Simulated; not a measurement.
SiS2: rattling a relaxed structure

The structure comes from a generated guess, relaxed at this level; another structure or a mixture of phases may lie lower.

These are results of an electronic-structure code, DFT PBE, scalar-relativistic, plane waves, PAW, not measurements. Settings: cutoff 420 eV, Γ-centred mesh 8×8×1 on the computed 3-atom cell, Gaussian smearing of 0.02 eV; no spin polarisation.

The cell below (3 atoms, layer group p-4m2 (No. 59)) is relaxed within its symmetry. Only a and b repeat, and vacuum parts the sheet from its images along c.

```yaml
crystal:
  periodic: [true, true, false]
  lattice:
    - [3.38404, 0.00000, 0.00000]
    - [0.00000, 3.38404, 0.00000]
    - [0.00000, 0.00000, 28.80452]
  atoms:
    - { symbol: Si, position: [0.00000, 0.00000, 0.29509] }
    - { symbol: S, position: [0.00000, 0.50000, 0.34209] }
    - { symbol: S, position: [0.50000, 0.00000, 0.24810] }
```

For the test a repeat of it with 6 atoms (edges 6.77, 3.38 Å) was strained at random (σ = 1.5 % a component), the atoms were moved at random (σ = 0.10 Å), and all was relaxed again on a coarse 2×4×1 mesh (in the run’s order of axes) with 0.10 eV smearing, with no symmetry imposed.

Q: Is the structure stable against such a distortion?

A: It returns, within 1 meV/atom of the unmoved cell on that mesh and with the same symmetry when read at 0.1 Å (C222 at 0.01 Å, so small strains and shifts remain). So it is stable against the distortions that fit this cell and that this random move excites. Modes that don't fit the cell aren't tested.

Wall-clock times, where recorded: PBE single point (6 atoms), 8.5 s; PBE cell relaxation (2 runs, 3 to 6 atoms), 27 to 54 s each. They ran on one thread of Arm Neoverse V1. Launch command: `dft run input.yaml --threads 1 --pin off --max-ram 2048MiB --backend cpu --events-out ev --progress --plain --runs-dir out`. The times give a sense of scale, and aren't a controlled comparison. The hosts were shared, and the program was a development build.
